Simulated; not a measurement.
A plane-wave run on K2PtBr6

Input file of the program:

```yaml
crystal:
  lattice:
    - [0.0, 4.975645, 4.975645]
    - [4.975645, 0.0, 4.975645]
    - [4.975645, 4.975645, 0.0]
  atoms:
    - { symbol: K, position: [0.25, 0.25, 0.25] }
    - { symbol: K, position: [0.75, 0.75, 0.75] }
    - { symbol: Pt, position: [0.0, 0.0, 0.0] }
    - { symbol: Br, position: [0.76027, 0.23973, 0.23973] }
    - { symbol: Br, position: [0.23973, 0.76027, 0.23973] }
    - { symbol: Br, position: [0.23973, 0.76027, 0.76027] }
    - { symbol: Br, position: [0.76027, 0.23973, 0.76027] }
    - { symbol: Br, position: [0.23973, 0.23973, 0.76027] }
    - { symbol: Br, position: [0.76027, 0.76027, 0.23973] }
  symmetry: { tolerance: 0.0003 }
kpoints:
  mp_grid: { grid: [5, 5, 5], shift: [0, 0, 0] }
  band_path:
    path:
      - [0.0, 0.0, 0.0]
      - [0.5, 0.0, 0.5]
      - [0.625, 0.25, 0.625]
      - [0.375, 0.375, 0.75]
      - [0.0, 0.0, 0.0]
      - [0.5, 0.5, 0.5]
      - [0.5, 0.25, 0.75]
      - [0.5, 0.0, 0.5]
    npoints: 8
magnetization:
  spin_polarized: false
scf:
  occupations: { method: gaussian, width: 0.2215 }
  lower_state_search: "off"
  max_iter: 200
hamiltonian:
  pseudopotentials: { kind: paw }
  xc: r2scan
  hubbard:
    projectors: all-electron-ortho-atomic
    sites: [{ species: Br, l: p, u_eff: 1.12 }]
basis:
  ecutwfc: 500
  fft_grid_basis: typed
output:
  forces: true
  stress: true
  eigenvalues: true
  bader: true
  populations: true
  elf: true
  write_potential: true
  volumetric_format: npy
  dos:
    e_range: [-12, 8]
    de: 0.05
    projected: { site_lists: { Br: [Br], K: [K], Pt: [Pt] } }
checkpoint:
  read: saved_state
```

The saved state is an earlier solution for the same cell, perhaps on another mesh. 

Excerpt of what it printed:

```
SCF iter   1: F=-32387.2122 eV  Δρ=6.64e-3  dr2=7.40e-3  dr2_τ=7.33e-3
SCF iter   2: F=-32387.2195 eV  Δρ=3.51e-3  dr2=2.04e-3  dr2_τ=5.85e-3
SCF iter   3: F=-32387.2206 eV  Δρ=4.72e-4  dr2=6.54e-4  dr2_τ=1.58e-4
SCF iter   4: F=-32387.2210 eV  Δρ=8.35e-5  dr2=1.65e-5  dr2_τ=6.78e-6
SCF iter   5: F=-32387.2209 eV  Δρ=3.86e-5  dr2=2.98e-6  dr2_τ=2.89e-7
SCF iter   6: F=-32387.2209 eV  Δρ=7.02e-6  dr2=2.57e-7  dr2_τ=2.06e-8
SCF iter   7: F=-32387.2209 eV  Δρ=2.74e-6  dr2=2.44e-8  dr2_τ=2.64e-9
Free energy (F): -32387.2209 eV
Harris-Foulkes:  -32387.2209 eV  (|F-HF|=9.50e-10)
Internal energy: -32387.2209 eV  (E = F + TS)
E sigma→0 (E₀):  -32387.2209 eV
Fermi energy:    4.7204 eV
--- Per-component energies (eV) ---
  E_band       = -758.6623
  E_kinetic    = 1961.6027
  E_local      = -6157.1569  (includes V_loc(G=0)·N_el)
  E_nonlocal   = 647.6526
  E_hartree    = 2270.8262
  E_xc         = -2028.1447
  E_vxc        = -1403.9276  (∫ρ·V_xc dr)
  E_hubbard    = 1.5246  (on-site DFT+U / exact-exchange correction)
  E_vhub       = -15.1469  (the Hubbard potential's part of the band-sum identity)
  E_paw        = -24676.7529  (= ΣΔE_a)
  E_vpaw       = -411.3100  (= ΣTr[D̂ρ^β])
  E_aug_tail   = 0.0001  (compensation charges beyond the density's cutoff)
  E_vtau       = 77.9656  (kinetic-family band-sum trace: ∫τ·v_τ [+ j·A + Jᵃ·Aᵃ] dr)
  E_ewald      = -4405.1996
  E_core_change = -1.5730  (= ΣΔE_core)
  E_smearing   =  0.0000  (= −TS)
--- Stress (GPa, compression-positive) ---
        6.3117       0.0000       0.0000
        0.0000       6.3117       0.0000
        0.0000       0.0000       6.3117
  P = ⅓ Tr σ = 6.3117 GPa (63.117 kbar)
--- Löwdin populations: 9 sites ---
  site symbol       q [e]
     0      K      8.2960
     1      K      8.2960
     2     Pt     17.2101
     3     Br      7.3097
     4     Br      7.3097
     5     Br      7.3097
     6     Br      7.3097
     7     Br      7.3097
     8     Br      7.3097
  spilling = 0.0044 (of n_electrons = 78.0000)
--- Bader charges: 9 sites ---
  site symbol  charge [e]  shift [e]
     0      K      0.8701     0.0000
     1      K      0.8701     0.0000
     2     Pt      0.7056     0.0119
     3     Br     -0.4076     0.0020
     4     Br     -0.4076     0.0020
     5     Br     -0.4076     0.0020
     6     Br     -0.4076     0.0020
     7     Br     -0.4076     0.0020
     8     Br     -0.4076     0.0020
```

Origin: a known structure type with other elements, at an estimated volume, so it need not be a known compound. Caveats: a Hubbard term without moments, so a magnetic state may lie lower; wide smearing.

Cost: the run behind this (9 atoms in its input) needed 2 min of wall time on one thread (processor not recorded). The program was a development build.
